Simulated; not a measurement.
Theory: DFT PBE, scalar-relativistic, plane waves, PAW. Settings: cutoff 420 eV, Γ-centred meshes spaced at most about 0.3 Å⁻¹, and about 0.25 Å⁻¹ or finer for metals (2π included), Gaussian smearing. No spin polarisation.

All energies are static (0 K, no zero-point motion).

Task: Order these relaxed structures of Ga2SeS3 by energy, lowest first, with the energy over the lowest of them.
A. Space group P6/mmm (No. 191), hexagonal, a = 6.536 Å, c = 3.276 Å. Ga has 6 S at 2.50 Å; Se is surrounded by 2 Se at 3.28 Å and 12 S at 3.66 Å; around S lie 4 Ga at 2.50 Å, 6 S at 3.27–3.28 Å and 4 Se at 3.66 Å.
B. Space group P4/mmm (No. 123), tetragonal, a = 3.262 Å, c = 9.881 Å. Around Ga lie 8 S at 2.74–2.84 Å, 5 Ga at 3.26–3.32 Å and 1 Se at 3.28 Å; Se has 8 S at 2.92 Å, 4 Se at 3.26 Å and 2 Ga at 3.28 Å; around S on a site of symmetry 4mm lie 4 Ga at 2.74 Å, 4 Se at 2.92 Å, 5 S at 3.14–3.26 Å and 1 S at 3.59 Å; S on a site of symmetry 4/mmm has 8 Ga at 2.84 Å and 6 S at 3.14–3.26 Å.

Result: A (0 meV/atom), B (93 meV/atom). Counting S atoms around Ga and Se (those within 1.25 times the shortest such distance or 1.15 times the sum of covalent radii; the shortest distance is added where it is long for a bond): A has Ga 6, Se 12 from 3.7 Å; B has Ga 8 from 2.7 Å, Se 8 from 2.9 Å. Both come from invented guesses. The lowest form computed isn't among them: it has space group R-3m (No. 166), 21.3 Å³/atom and lies 146 meV/atom below the best shown. Even the lowest of the cells shown lies +0.19 eV/atom against the elements.

Cells relaxed within their symmetry can be saddle points. Some structure types and database cells were kept out of the candidates from the start, so a known form may be missing.
